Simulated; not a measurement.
The elements of this relaxed trial crystal are hidden behind letters.

```
lattice vectors (Å)
   5.9397    0.0000    0.0000
   0.0000    5.9397    0.0000
   0.0000    0.0000    5.9397
fractional positions
X 0.5000 0.0000 0.5000
X 0.0000 0.0000 0.0000
X 0.5000 0.5000 0.0000
X 0.0000 0.5000 0.5000
Z 0.6164 0.8836 0.1164
Z 0.3836 0.1164 0.8836
Z 0.6164 0.6164 0.6164
Z 0.3836 0.3836 0.3836
Z 0.8836 0.1164 0.6164
Z 0.1164 0.8836 0.3836
Z 0.1164 0.6164 0.8836
Z 0.8836 0.3836 0.1164
```

Level of theory: DFT PBE, scalar-relativistic, plane waves, PAW. Cutoff 420 eV, Γ-centred 6×6×6 mesh (12-atom cell), Gaussian smearing of 0.02 eV, no spin polarisation.

```
Space group                               : Pa-3 (No. 205)
Conventional cell                         : a = 5.940 Å
Volume per atom                           : 17.46 Å³
Density                                   : 5.29 g/cm³
Energy over the elements                  : −0.263 eV/atom
Gap on the 6×6×6 mesh of the 12-atom cell : 0.75 eV
```

Energies are uncorrected and count from the elements' standard states at the same level.

**Question.** X is an s-block element of period 2 and Z is a p-block element of period 4. Which elements are they?

**Answer.** X = Be, Z = Se, so the formula is BeSe2, here in the pyrite type. Density times volume gives a mean mass of 5.29 × 17.46/1.6605 = 55.6 u per atom, and this set has 55.7 u. Be has 6 Se at 2.48 Å; Se is surrounded by 1 Se at 2.39 Å and 3 Be at 2.48 Å. Other sets within the hints have nearly the same mass, so mass alone doesn't settle it; this one was computed.

Kohn–Sham gaps at this level usually fall short of measured ones. Symmetry constrained the relaxation, so the result can be a saddle point. Another cell of the same search, in P4/nmm, lies 128 meV/atom lower, so this cell isn't the stable form at this level.

Cost: 3 of the runs behind this (PBE cell relaxation; inputs of 6 to 12 atoms) needed 14 s to 1.7 min of wall time each, on one thread of AMD EPYC 7R43 (Zen 3). Launch command: `dft run input.yaml --threads 1 --pin off --max-ram 2560MiB --backend cpu --events-out ev --progress --plain --runs-dir out`. The hosts were shared, and the program was a development build.
